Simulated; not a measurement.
# Structures of MnRe₃: which is lowest?

Plane-wave DFT with scalar-relativistic PAW potentials, cutoff 420 eV, Γ-centred meshes chosen by cell and gap, Gaussian smearing with energies taken to zero width. Every cell was relaxed (cell and atoms) in a run of its own, within the symmetry of its start. Functional: PBE.

Relaxed structures (starts from databases or built by putting these elements on another compound's sites):
A. Fm-3m, 4 atoms in the computed cell, a = 6.137 Å; sites (symmetry × multiplicity) Mn m-3m × 4, Re -43m × 8 + m-3m × 4; start: built
B. Pm-3m, 4 atoms in the computed cell, a = 3.839 Å; sites (symmetry × multiplicity) Mn m-3m × 1, Re 4/mm.m × 3; start: built

Question: Rank them by energy. Could pressure change the order?

Answer:
| structure | group | E − E(lowest) (meV/atom) | V (Å³/atom) | gap on mesh (eV) |
| --- | --- | --- | --- | --- |
| B | Pm-3m | 0.0 | 14.15 | 0.00 |
| A | Fm-3m | 70 | 14.45 | 0.00 |

B is lowest, 70 meV/atom under A. The lowest is also the densest of these, so pressure wouldn't bring one of the others in at first order. Other structures may lie lower than all of these, and vibrations aren't counted.

Spin-orbit coupling is left out, which matters for the bands of heavy elements. Only parallel moments were tried here. Magnetic cells started from one order each; another order can shift an energy by tens of meV per atom.

Of two timed runs behind this (PBE cell relaxation; inputs of 4 atoms), the shorter took 85 s of wall time and the longer 1.7 min, on one thread of Intel Xeon Platinum 8488C (Sapphire Rapids). Launch command: `dft run input.yaml --threads 1 --pin off --max-ram 2560MiB --backend cpu --events-out ev --progress --plain --runs-dir out`. The hosts were shared with other jobs. The program was a development build.
